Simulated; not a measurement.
CaS in the CsCl structure (r2SCAN geometry), in the program:

```
CELL_PARAMETERS angstrom
3.47687 0.00000 0.00000
0.00000 3.47687 0.00000
0.00000 0.00000 3.47687
ATOMIC_POSITIONS crystal
Ca 0.00000 0.00000 0.00000
S 0.50000 0.50000 0.50000
```

G0W0@PBE with 230 empty bands, a screening cutoff of 180 eV and a 6×6×6 mesh (PAW, contour deformation) gives 2.791 eV over the mesh points, from a PBE gap of 1.332 eV; it sums over 238 bands with 251 plane waves in the screening and a wave cutoff of 420 eV. G0W0 here is at a finite number of bands, screening cutoff and k mesh, not at the basis limit. The calculation is spin-unpolarised, and the structure need not be a phase that has been made.

Task: Estimate the gap with empty bands 95, screening cutoff 100 eV.

Result: 2.639 eV (-0.152 eV), from a Kohn-Sham gap of 1.332 eV.

Task: Estimate the gap with starting point r2SCAN.

Result: 3.018 eV (+0.227 eV), from a Kohn-Sham gap of 1.782 eV.

Task: Estimate the gap with mesh 8×8×8, empty bands 68, screening cutoff 80 eV.

Result: 2.579 eV (-0.212 eV), from a Kohn-Sham gap of 1.337 eV.

Time and hardware: 4 timed runs behind this (inputs of 2 atoms) took 8.2 to 20 s of wall time each, on one NVIDIA H100 GPU, with 2 threads of AMD EPYC 7R13 (Zen 3). The hosts were shared, so the times are rough. The program was a development build.
